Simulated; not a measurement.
Al3Cu: stable or not

The structure comes from a generated guess, relaxed at this level; another structure or a mixture of phases may lie lower.

These are results of an electronic-structure code, DFT PBE, scalar-relativistic, plane waves, PAW, not measurements. Cutoff 420 eV, Γ-centred 10×10×16 mesh (4-atom cell), Gaussian smearing of 0.10 eV, no spin polarisation.

```cif
data_structure
_symmetry_space_group_name_H-M 'Cmmm'
_symmetry_Int_Tables_number 65
_cell_length_a 5.4899
_cell_length_b 7.7925
_cell_length_c 2.8267
_cell_angle_alpha 90.000
_cell_angle_beta 90.000
_cell_angle_gamma 90.000
_cell_volume 120.93
loop_
_atom_site_label
_atom_site_type_symbol
_atom_site_symmetry_multiplicity
_atom_site_Wyckoff_symbol
_atom_site_fract_x
_atom_site_fract_y
_atom_site_fract_z
_atom_site_occupancy
Al1 Al 4 e 0.25000 0.25000 0.00000 1
Al2 Al 2 c 0.50000 0.00000 0.50000 1
Cu1 Cu 2 d 0.00000 0.00000 0.50000 1
```

Energies over the elements count from the elements' standard structures at the same level, with no fitted energy shifts.

Q: These tests were run: energy against the elements; random kick, then relaxation without symmetry; phonons at Γ. What do they show?

A:

```tsv
test	result
energy against the elements	−0.05 eV/atom
random kick, then relaxation without symmetry	returns
phonons at Γ	lowest optical mode 98 cm⁻¹
```

It fails none of these tests. Whether a mixture of other phases lies lower isn't tested here. Phonons away from Γ weren't computed.

The kick test ran on a coarse mesh. The run for the phonons used a 10×10×16 k mesh and Fermi–Dirac smearing of 0.15 eV.

Wall times, where recorded: PBE single point (4 atoms), 1.8 s; PBE cell relaxation (4 atoms), 35 s; PBE phonon run, 6.4 min. They ran on one thread of Arm Neoverse V2. Launch command: `dft run input.yaml --threads 1 --pin off --max-ram 3072MiB --backend cpu --events-out ev --progress --plain --runs-dir out`. Each time covers all that its run computed. The hosts were shared with other jobs. The program was a development build.
